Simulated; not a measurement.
## HgHBr single point

Input file of the program:

```yaml
crystal:
  lattice:
    - [3.953513, 0.023841, -0.033206]
    - [0.023841, 3.999943, -0.03656]
    - [-0.063743, -0.070181, 7.701153]
  atoms:
    - { symbol: H, position: [0.999882, 0.477422, 0.179067], spin: 0.1667 }
    - { symbol: H, position: [0.513772, 0.003694, 0.816137], spin: 0.1667 }
    - { symbol: Br, position: [0.001586, 0.51416, 0.620842], spin: 0.1667 }
    - { symbol: Br, position: [0.517641, 0.995825, 0.393315], spin: 0.1667 }
    - { symbol: Hg, position: [0.999299, 0.000881, 0.006271], spin: 0.1667 }
    - { symbol: Hg, position: [0.529153, 0.502677, 0.005061], spin: 0.1667 }
kpoints:
  mp_grid: { grid: [5, 5, 3], shift: [0.5, 0.0, 0.5] }
magnetization:
  spin_polarized: true
scf:
  occupations: { method: fermi_dirac, width: 0.0489 }
  lower_state_search: "off"
  max_iter: 200
hamiltonian:
  pseudopotentials: { kind: paw }
  xc: pbe
basis:
  ecutwfc: 420
  fft_grid_basis: typed
total_charge: 1.0
output:
  forces: true
  stress: true
  eigenvalues: true
  bader: true
  populations: true
  elf: true
  write_potential: true
  volumetric_format: npy
  dos:
    e_range: [-12, 8]
    de: 0.05
    projected: { site_lists: { Br: [Br], H: [H], Hg: [Hg] } }
checkpoint:
  read: saved_state
```

The run starts from an earlier solution of this cell. Magnetic state (reached from a saved solution, and it need not be the lowest): Br3 up, Br4 up.

Excerpt of what it printed:

```
SCF iter   1: F=—  Δρ=1.10e-3  dr2=1.98e-3  dr2_m=1.18e-4  M=1.184 μB ∫|m|=1.335 μB
SCF iter   2: F=—  Δρ=7.72e-4  dr2=7.18e-4  dr2_m=5.54e-5  M=1.187 μB ∫|m|=1.337 μB
SCF iter   3: F=—  Δρ=2.90e-4  dr2=5.65e-5  dr2_m=2.65e-5  M=1.191 μB ∫|m|=1.340 μB
SCF iter   4: F=—  Δρ=1.28e-4  dr2=1.24e-5  dr2_m=1.31e-5  M=1.191 μB ∫|m|=1.340 μB
SCF iter   5: F=—  Δρ=1.08e-4  dr2=6.86e-6  dr2_m=6.58e-6  M=1.191 μB ∫|m|=1.340 μB
SCF iter   6: F=—  Δρ=5.67e-5  dr2=4.20e-7  dr2_m=3.36e-6  M=1.192 μB ∫|m|=1.340 μB
SCF iter   7: F=—  Δρ=4.03e-5  dr2=1.96e-7  dr2_m=1.71e-6  M=1.192 μB ∫|m|=1.341 μB
SCF iter   8: F=—  Δρ=2.88e-5  dr2=4.86e-8  dr2_m=8.77e-7  M=1.192 μB ∫|m|=1.341 μB
SCF iter   9: F=—  Δρ=2.06e-5  dr2=2.42e-8  dr2_m=4.56e-7  M=1.192 μB ∫|m|=1.341 μB
SCF iter  10: F=-33227.3418 eV  Δρ=2.82e-6  dr2=6.03e-9  dr2_m=5.97e-9  M=1.192 μB ∫|m|=1.341 μB
SCF iter  11: F=-33227.3418 eV  Δρ=1.32e-6  dr2=3.13e-9  dr2_m=1.03e-9  M=1.192 μB ∫|m|=1.341 μB
SCF iter  12: F=-33227.3418 eV  Δρ=2.91e-7  dr2=2.53e-10  dr2_m=6.40e-11  M=1.192 μB ∫|m|=1.341 μB
Magnetization: 1.1922 μB (28.0961 up, 26.9039 down)
Absolute magnetization: 1.3379 μB (∫|ρ↑−ρ↓|, with the PAW one-centre terms)
Spin contamination: 0.0436 ħ² per cell (⟨S²⟩ above its minimum at these occupations)
Per-site moments (μB) at R_I (Å): [(-0.0008, 0.9395), (-0.0102, 0.9879), (0.5548, 1.2857), (0.5804, 1.3281), (-0.0060, 0.9507), (-0.0059, 0.9395)]
Free energy (F): -33227.3418 eV
Harris-Foulkes:  -33227.3418 eV  (|F-HF|=2.04e-10)
Internal energy: -33227.3118 eV  (E = F + TS)
E sigma→0 (E₀):  -33227.3268 eV
Entropy (-TS):   -0.0301 eV (-5.008 meV/atom)
Fermi energy:    6.5298 eV
--- Per-component energies (eV) ---
  E_band       = -1083.3893
  E_kinetic    = 1473.8539
  E_local      = -9520.4419  (includes V_loc(G=0)·N_el)
  E_nonlocal   = 284.9576
  E_hartree    = 4156.7805
  E_xc         = -969.7477
  E_vxc        = -731.8629  (∫ρ·V_xc dr)
  E_paw        = -24381.2182  (= ΣΔE_a)
  E_vpaw       = -903.4572  (= ΣTr[D̂ρ^β])
  E_aug_tail   = 0.0002  (compensation charges beyond the density's cutoff)
  E_ewald      = -4271.4962
  E_smearing   = -0.0301  (= −TS)
  E_deformation_potential = 12.3331  (in the stress; not in F)
--- Forces (eV/Å), atoms counted from 1 ---
  atom   1  H     -0.1781    -0.2133    -0.9146
  atom   2  H      0.0985     0.0751     0.9167
  atom   3  Br    -0.0516     0.0345     0.0467
  atom   4  Br     0.0381    -0.0325    -0.0315
  atom   5  Hg     0.6363     0.1101    -0.0160
  atom   6  Hg    -0.5433     0.0260    -0.0013
--- Stress (GPa, compression-positive) ---
        1.2977       0.4460      -0.9141
        0.4460       1.6359      -0.6080
       -0.9141      -0.6080      -8.2862
  P = ⅓ Tr σ = -1.7842 GPa (-17.842 kbar)
--- Löwdin populations: 6 sites ---
  site symbol       q [e]    m [muB]
     0      H      1.1368    -0.0029
     1      H      1.1183    -0.0151
     2     Br      7.0185     0.6288
     3     Br      7.0190     0.6446
     4     Hg     19.1387    -0.0260
     5     Hg     19.1385    -0.0274
  spilling = 0.0078 (of n_electrons = 55.0000)
--- Bader charges: 6 sites ---
  site symbol  charge [e]  shift [e]    m [muB]
     0      H      0.0555     0.0000    -0.0017
     1      H      0.0613     0.0000    -0.0113
     2     Br      0.0170     0.0000     0.6188
     3     Br      0.0191     0.0000     0.6348
     4     Hg      0.4230     0.0000    -0.0238
     5     Hg      0.4241     0.0000    -0.0247
```

Total energies depend on the potentials used, so only differences within one code and one set of settings carry meaning.

Origin: a cell with some sites substituted, so it need not be a known compound. Caveats: the k mesh is coarse if the cell is a metal; charged cell with a uniform background.

Run time: the run behind this (6 atoms in its input) took 42 s of wall time on one thread (processor not recorded). The program was a development build.
